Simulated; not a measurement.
Level of theory: DFT PBE, scalar-relativistic, plane waves, PAW. All cells share a 420 eV cutoff and Γ-centred k meshes spaced about 0.3 Å⁻¹ or finer (0.25 for metals, 2π included). No spin polarisation.

Relaxed structures of Au2S2O, with energies over the first row. Coordination counts Au or S atoms around O (for each partner element, those within 1.25 times its shortest distance or 1.15 times the sum of covalent radii, where it is the nearest in units of that sum or under 1.3).

| # | form | sites | V (Å³/atom) | coordination | ΔE (meV/atom) |
| --- | --- | --- | --- | --- | --- |
| 1 | P4mm | S 1b, 1b; Au 2c; O 1b | 28.0 | O 1 | 0 |
| 2 | Immm | S 4j; Au 4i; O 2d | 18.0 | O 4 | 293 |

A further structure, relaxed alike:

```
S Au O
1.0
     5.21912   -2.51559    0.00000
     5.21912    2.51559    0.00000
    -0.43987    0.00000    4.83908
S Au O
2 2 1
Direct
  0.27226 0.27226 0.69766
  0.79809 0.79809 0.20104
  0.74865 0.74865 0.69170
  0.23330 0.23330 0.18953
  0.94278 0.94278 0.23106
```

Problem. Place it among the others.

Solution. It falls between rows 1 and 2, 69 meV/atom above row 1, with space group Cm (No. 8) and 25.4 Å³/atom. Counting Au or S atoms around O, this cell and row 1 both have O 1. S on its first site has 4 Au at 2.46–2.53 Å; S on its second site is surrounded by 1 O at 1.50 Å and 4 Au at 2.48–2.60 Å; Au on its first site has 4 S at 2.48–2.53 Å; O is surrounded by 1 S at 1.50 Å; 1 more site not described.

Weakly bound directions are ill-defined at this level, which has no dispersion term (P4mm, Cm), and this can change margins and order among such cells. These runs have no spin–orbit coupling, which can matter for Au. Trial moments fell under 0.15 μB along the way in P4mm, Cm and Immm; another start might hold them. Row 1 has imaginary phonons (to 137i cm⁻¹), so it is a saddle point at this level. Other cells relaxed within their symmetry can be saddle points.

Wall-clock times, where recorded: PBE single point (6 runs, 5 atoms), 24 to 43 s each on one thread; PBE cell relaxation (3 runs, 5 atoms), 2.5 to 16 min each on one thread; PBE phonon run, 7.1 min on 3 threads. They ran on Arm Neoverse V1. Launch command of the longest: `dft run input.yaml --threads 1 --pin off --max-ram 2560MiB --backend cpu --events-out ev --progress --plain --runs-dir out`. Each time covers all that its run computed. The hosts were shared with other jobs. The program was a development build.
